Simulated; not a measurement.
Computed with an electronic-structure code, DFT PBE, scalar-relativistic, plane waves, PAW, and for the lanthanide a 4f-in-core norm-conserving potential. Settings: cutoff 660 eV, Γ-centred meshes spaced at most about 0.3 Å⁻¹, and about 0.25 Å⁻¹ or finer for metals (2π included), Gaussian smearing. No spin polarisation.

Temperature and zero-point effects are left out.

Compare these two cells of Pr2F3, each relaxed at this level.

1.

```
CELL_PARAMETERS angstrom
3.39132 0.00000 0.00000
0.00000 3.39132 0.00000
0.00000 0.00000 7.78344
ATOMIC_POSITIONS crystal
Pr 0.50000 0.50000 0.22234
Pr 0.50000 0.50000 0.77766
F 0.00000 0.00000 0.32390
F 0.00000 0.00000 0.67610
F 0.00000 0.00000 0.00000
```

2.

```
CELL_PARAMETERS angstrom
4.78834 0.00000 0.00000
0.00000 4.78834 0.00000
0.00000 0.00000 4.78834
ATOMIC_POSITIONS crystal
Pr 0.50000 0.50000 0.50000
Pr 0.00000 0.00000 0.00000
F 0.50000 0.00000 0.00000
F 0.00000 0.50000 0.00000
F 0.00000 0.00000 0.50000
```

Question: Which form is favoured at zero pressure, and by what margin per atom?

Answer: Cell 1 is lower, by 163 meV/atom. Cell 1 has space group P4/mmm (No. 123), 17.9 Å³/atom and no gap on its mesh; cell 2 has space group Pm-3m (No. 221), 22.0 Å³/atom and no gap. Counting F atoms around Pr (those within 1.25 times the shortest such distance or 1.15 times the sum of covalent radii, 1.27 where that leaves under three; a plus sign parts nearer from farther groups; the shortest distance is added where it exceeds 1.18 times the sum of covalent radii; a slash parts the counts of unlike sites), cell 1 has Pr 4+4 and cell 2 has Pr 6/12 from 3.4 Å. The denser one is the lower, and pressure would at first widen the difference. Both come from invented guesses. The lowest form computed isn't among them: it has space group P-4m2 (No. 115), 18.4 Å³/atom and lies 300 meV/atom below the best shown.

In P4/mmm, Pm-3m an odd number of valence electrons (the lanthanide is held trivalent, its 4f shell in the core) allows no gap without spin; another valence of the lanthanide, a larger cell or a magnetic state could open one. A magnetic state wasn't ruled out in cells without spin, among them P4/mmm, Pm-3m. Cells relaxed within their symmetry can be saddle points. Some types were kept out of the candidates beforehand, so the set may lack a known form.

The lanthanide is trivalent by construction, without f bands, f moments or other valences.
